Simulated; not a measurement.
A run of the program is set up as follows.

File input.yaml:

```yaml
crystal:
  lattice:
    - [3.58437, 0.0, 0.0]
    - [0.0, 3.58437, 0.0]
    - [0.0, 0.0, 23.8]
  atoms:
    - { symbol: Fe, position: [0.0, 0.0, 0.29412], spin: 3.0 }
    - { symbol: O, position: [0.5, 0.0, 0.29412] }
    - { symbol: O, position: [0.0, 0.5, 0.29412] }
kpoints:
  mp_grid: { grid: [8, 8, 1] }
  band_path:
    path:
      - [0.0, 0.0, 0.0]
      - [0.0, 0.5, 0.0]
      - [0.5, 0.5, 0.0]
      - [0.0, 0.0, 0.0]
      - [0.0, 0.0, 0.5]
      - [0.0, 0.5, 0.5]
      - [0.5, 0.5, 0.5]
      - [0.0, 0.0, 0.5]
    npoints: 8
scf:
  occupations: { method: fermi_dirac, width: 0.05 }
hamiltonian:
  xc: pbe
  pseudopotentials: { kind: all_electron, lapw: { basis_error: 0.002 } }
magnetization:
  spin_polarized: true
output:
  forces: true
  stress: true
  eigenvalues: true
  fatbands: true
  dos: { projected: true, de: 0.2, e_range: [-10, 10] }
  populations: true
```

Potentials or basis: all-electron LAPW, scalar-relativistic.

The run is started by

```bash
$ dft run input.yaml --threads 4 --pin off --max-ram 16384MiB --backend cpu --events-out ev --progress --plain --runs-dir out
```

**Question.** What does it give for the Loewdin charges?

**Answer.** Fe +1.49; O -0.69 e.

**Question.** What does it give for the work function?

**Answer.** 5.33 eV.

**Question.** Estimate the band gap along the path.

**Answer.** None (metal or under the smearing width).

**Question.** What does it give for the absolute moment?

**Answer.** 4.17 μB per cell.

States per cell in windows of 1 eV (zero at the Fermi level; states under -8 eV left out):
| from (eV) | up | down | Fe1 3d up | Fe1 3d down | O2 2p up | O3 2p up | O2 2p down | O3 2p down |
| --- | --- | --- | --- | --- | --- | --- | --- | --- |
| -8.0 | 0.25 | 0.00 | 0.10 | 0.00 | 0.07 | 0.07 | 0.00 | 0.00 |
| -7.0 | 0.78 | 0.41 | 0.31 | 0.10 | 0.22 | 0.22 | 0.14 | 0.14 |
| -6.0 | 0.90 | 0.64 | 0.37 | 0.17 | 0.26 | 0.26 | 0.22 | 0.22 |
| -5.0 | 2.08 | 0.78 | 0.99 | 0.15 | 0.53 | 0.53 | 0.30 | 0.30 |
| -4.0 | 1.15 | 1.49 | 0.78 | 0.37 | 0.17 | 0.17 | 0.55 | 0.55 |
| -3.0 | 1.66 | 1.13 | 0.84 | 0.33 | 0.36 | 0.36 | 0.39 | 0.39 |
| -2.0 | 1.28 | 0.65 | 0.30 | 0.14 | 0.48 | 0.48 | 0.25 | 0.25 |
| -1.0 | 1.94 | 0.86 | 0.70 | 0.27 | 0.61 | 0.61 | 0.29 | 0.29 |
| 0.0 | 0.17 | 2.07 | 0.09 | 1.46 | 0.03 | 0.03 | 0.23 | 0.23 |
| 1.0 | 0.34 | 1.38 | 0.18 | 0.87 | 0.06 | 0.06 | 0.24 | 0.24 |
| 2.0 | 0.21 | 0.87 | 0.10 | 0.55 | 0.05 | 0.05 | 0.14 | 0.14 |
| 3.0 | 0.16 | 0.36 | 0.07 | 0.21 | 0.04 | 0.04 | 0.05 | 0.05 |
| 4.0 | 0.30 | 0.28 | 0.03 | 0.12 | 0.02 | 0.02 | 0.04 | 0.04 |
| 5.0 | 0.78 | 0.83 | 0.01 | 0.10 | 0.01 | 0.01 | 0.04 | 0.04 |
| 6.0 | 1.14 | 0.96 | 0.01 | 0.02 | 0.01 | 0.01 | 0.01 | 0.01 |
| 7.0 | 0.58 | 0.94 | 0.00 | 0.01 | 0.01 | 0.01 | 0.01 | 0.01 |

Caveat: semilocal functionals often make such compounds metallic where correlation or magnetic order opens a gap, which also shifts bond lengths; only a ferromagnetic start was run, and an antiferromagnetic order may lie lower in energy.

Run time: the run behind this (3 atoms in its input) needed 1.7 min of wall time on 4 threads of AMD EPYC 7R43 (Zen 3), with a peak memory of 1.7 GiB. The host was shared with other jobs. The program was a development build.
